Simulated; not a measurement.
# Trial structures of Si2Sb2Se: starts and ends

These are results of DFT PBE, scalar-relativistic, plane waves, PAW, not measurements. Settings: cutoff 420 eV, Γ-centred meshes spaced at most about 0.3 Å⁻¹, and about 0.25 Å⁻¹ or finer for metals (2π included), Gaussian smearing. No spin polarisation in the final relaxations.

Each guess was relaxed in cell and atoms at zero pressure, within the symmetry of its start. Temperature and zero-point effects are left out. Coordination counts Sb or Si atoms around Se (for each partner element, those within 1.25 times its shortest distance or 1.15 times the sum of covalent radii, where it is the nearest in units of that sum or under 1.3; the shortest distance is added where it exceeds 1.18 times the sum of covalent radii).

```
guess      made from  start group  V start (Å³/atom)  end group  V end (Å³/atom)  coordination at the end  gap on mesh (eV)  E over the lowest end (meV/atom)
    1    random cell       P6/mmm               27.1     P6/mmm             25.6                     Se 6                 0                               345
    2  DyFe2Ge2 type       I4/mmm               22.6          ?                ?                        ?                 ?                                 ?
    3    random cell       P6/mmm               26.8     P6/mmm             29.0                     Se 2                 0                               255
    4    random cell         Cmmm               29.1     P4/mmm             29.2                     Se 2                 0                               345
    5    random cell       P6/mmm               28.9     P6/mmm             24.1          Se 6 from 2.9 Å                 0                               109
    6  EuMg2Bi2 type        P-3m1               29.0      P-3m1             22.7                     Se 6                 0                                 0
    7  TmSi2Ni2 type       I4/mmm               23.3     I4/mmm             22.6          Se 8 from 3.4 Å                 0                                42
```

Guess 2 as it starts:

```
Si Sb Se
1.0
    -2.16904    2.16904    6.01773
     2.16904   -2.16904    6.01773
     2.16904    2.16904   -6.01773
Si Sb Se
2 2 1
Direct
  0.75000 0.25000 0.50000
  0.25000 0.75000 0.50000
  0.61417 0.61417 0.00000
  0.38583 0.38583 0.00000
  0.00000 0.00000 0.00000
```

Question: Fill in the missing row: what does this guess relax into, and where does it rank?

Answer: It ends in space group I4/mmm (No. 139), with a = 3.704 Å, c = 16.093 Å, 22.1 Å³/atom and no gap. It lies 69 meV/atom over the lowest end, above guess 7 and below guess 5. Counting Sb or Si atoms around Se, this end has Se 8 from 3.1 Å and the lowest (guess 6) has Se 6. The lowest (guess 6) holds Si–Si nets (shortest 2.49 Å); in this end the shortest Si–Si distance is 2.62 Å, near bonding range too.

Space group I4/mmm (No. 139). a = 3.704 Å, b = 3.704 Å, c = 16.093 Å, α = 90.00°, β = 90.00°, γ = 90.00°
| atom | site | symmetry | x | y | z |
| --- | --- | --- | --- | --- | --- |
| Si | 4d | -4m2 | 0.0000 | 0.5000 | 0.2500 |
| Sb | 4e | 4mm | 0.5000 | 0.5000 | 0.1082 |
| Se | 2a | 4/mmm | 0.0000 | 0.0000 | 0.0000 |

Formation energies are uncorrected and refer to the elements' standard structures at the same level.

Question: Is the lowest end bound against the elements?

Answer: No: its formation energy is +0.22 eV/atom. A positive value: parting into the elements would lower its energy.

The k mesh leaves some 4 meV/atom of noise in the energy of each metallic cell. Spin–orbit coupling, which can matter for Sb, is left out. The reference form of Se is held partly by dispersion forces, which this level lacks. Cells relaxed within their symmetry can be saddle points. A lower structure may well exist outside this small set. Some structure types and database cells were kept out of the candidates from the start, so a known form may be missing.

Run times: 7 of the runs behind this (PBE cell relaxation; inputs of 5 atoms) took 87 s to 5.3 min of wall time each (median 1.8 min), on one thread of Arm Neoverse V1. Launch command: `dft run input.yaml --threads 1 --pin off --max-ram 2560MiB --backend cpu --events-out ev --progress --plain --runs-dir out`. The hosts were shared, so the times are rough. The program was a development build.
